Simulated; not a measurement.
Input

```yaml
crystal:
  lattice:
    - [-1.1931817733, 1.1931817733, 1.1931817733]
    - [1.1931817733, -1.1931817733, 1.1931817733]
    - [1.1931817733, 1.1931817733, -1.1931817733]
  atoms:
    - { symbol: C, position: [0.0, 0.0, 0.0] }
hamiltonian:
  xc: revpbe
  pseudopotentials:
    kind: paw
    paw:
      C: "pseudopotentials/C.paw"
basis:
  ecutwfc: 420
  fft_grid_basis: typed
kpoints:
  mp_grid: { grid: [30, 30, 30], shift: [0, 0, 0] }
magnetization:
  spin_polarized: false
scf:
  occupations: { method: fermi_dirac, width: 0.1 }
output:
  write_density: true
  write_potential: true
  elf: true
  volumetric_format: npy
```

Terminal output

```
Engine: dft, aarch64-unknown-linux-gnu
Pseudopotentials: kind: paw
Pseudopotential: C, paw, valence charge 4, recommended cutoff 420 eV (normal) 
Functional definition: revPBE
  parameter kappa = 1.245
  parameter beta = 0.06672455060314922
  exchange = pbe_x(kappa = kappa, mu = beta*pi^2/3)
  correlation = pbe_c(beta = beta)
Crystal: 1 atoms, lattice volume = 6.795 Å³
Basis set: ecut = 420 eV, 135 PW (Γ)
Bands: 6, of which v1, the nominal top of the filled ones, is band 2 counted from 1 (1 counted from 0)
Symmetry: 48 space group operations
Space group: Im-3m (ITA 229), of the structure as read, at distance tolerance 1.9e-5 Å
k-points: 752 of 27000
Non-local potential: C, projectors of the file, l = 0: 2, l = 1: 2, l = 2: 1
PAW form: soft (Blöchl's): semilocal exchange-correlation on the pseudo side does not see the compensation charge
PAW frozen core: C, regenerated for the run's functional, and the local potential with it (the file was generated under x = pbe(κ = 0.804, μ = 0.2195149727645171), c = pbe(β = 0.06672455060314922))
PAW one-centre angular grid: C, 110 points (default); XC on 64 Gauss nodes
Initial density: superposition of atomic densities (neutral atoms: chi_scale 0, normalization atom), corrected by the library's trained network
Initial wavefunctions: pseudopotential atomic-orbital guess
Functional: x = revpbe(κ = 1.245, μ = 0.2195149727645171), c = pbe(β = 0.06672455060314922)
SCF iter   1: F=—  HF=-247.539193 eV  |F-HF|=—  |Δ(HF+E_count)|=         —  Δρ=4.26e-3  dr2=5.19e-4  ethr=1.77e-3  ⟨swp⟩=5.0  Hψ=34750  notcnv=0
SCF iter   2: F=—  HF=-247.538919 eV  |F-HF|=—  |Δ(HF+E_count)|=   2.74e-4  Δρ=2.23e-3  dr2=1.54e-4  ethr=1.30e-5  ⟨swp⟩=1.0  Hψ=10547  notcnv=0
SCF iter   3: F=—  HF=-247.538942 eV  |F-HF|=—  |Δ(HF+E_count)|=   2.32e-5  Δρ=6.96e-4  dr2=2.06e-5  ethr=3.86e-6  ⟨swp⟩=2.1  Hψ=5871  notcnv=0
SCF iter   4: F=—  HF=-247.538936 eV  |F-HF|=—  |Δ(HF+E_count)|=   6.35e-6  Δρ=2.88e-4  dr2=3.53e-6  ethr=5.15e-7  ⟨swp⟩=1.0  Hψ=4424  notcnv=0
iter 5 did not close the SCF: its close was put off for the readings that it lacked (scf_convergence_deferred on its scf_iter line)
SCF iter   5: F=-247.538935 eV  HF=-247.538935 eV  |F-HF|=1.28e-8  |Δ(HF+E_count)|=   1.11e-6  Δρ=2.84e-5  dr2=3.42e-8  ethr=8.81e-8  ⟨swp⟩=2.0  Hψ=5833  notcnv=0
SCF iter   6: F=-247.538935 eV  HF=-247.538935 eV  |F-HF|=8.12e-11  |Δ(HF+E_count)|=   9.73e-9  Δρ=2.16e-6  dr2=1.98e-10  ethr=8.54e-10  ⟨swp⟩=1.3  Hψ=13766  notcnv=0
SCF 1 converged in 6 iterations: F = -247.538935 eV  dr2 = 1.98e-10
SCF converged after 6 iterations
Free energy (F): -247.538935 eV
Harris-Foulkes:  -247.538935 eV  (|F-HF|=8.12e-11)
Internal energy: -247.526791 eV  (E = F + TS)
E sigma→0 (E₀):  -247.532863 eV
Entropy (-TS):   -0.012144 eV (-12.144 meV/atom)
Fermi energy:    11.331277 eV
--- Per-component energies (eV) ---
  E_band       = 16.353919
  E_kinetic    = 78.914077
  E_local      = -38.874173  (includes V_loc(G=0)·N_el)
  E_nonlocal   = 27.850501
  E_hartree    = 4.931540
  E_xc         = -46.431063
  E_vxc        = -57.422684  (∫ρ·V_xc dr)
  E_paw        = -98.228930  (= ΣΔE_a)
  E_vpaw       = -3.976830  (= ΣTr[D̂ρ^β])
  E_aug_tail   = 0.000001  (compensation charges beyond the density's cutoff)
  E_ewald      = -175.677077
  E_core_change = -0.011667  (= ΣΔE_core)
  E_smearing   = -0.012144  (= −TS)
  E_closure    = 0.000000  (closes the sum)
  Σ components = -247.538935   (vs F -247.538935, Δ=0.00e0)
--- Band table (eV; the first three rows and the last of 752) ---
  k-point 0: bands = ["-8.1006", "20.3240", "20.3240", "20.3240", "44.2092", "44.2092"]
  k-point 1: bands = ["-8.0513", "20.2009", "20.2543", "20.3091", "43.8140", "43.8643"]
  k-point 2: bands = ["-7.9034", "19.8359", "20.0525", "20.2678", "42.7004", "42.8829"]
  k-point 751: bands = ["9.8385", "9.8385", "9.8385", "11.6654", "23.2899", "23.2899"]
```

The run behind this took 2 s of wall time on 2 threads (processor not recorded). The program was a development build.
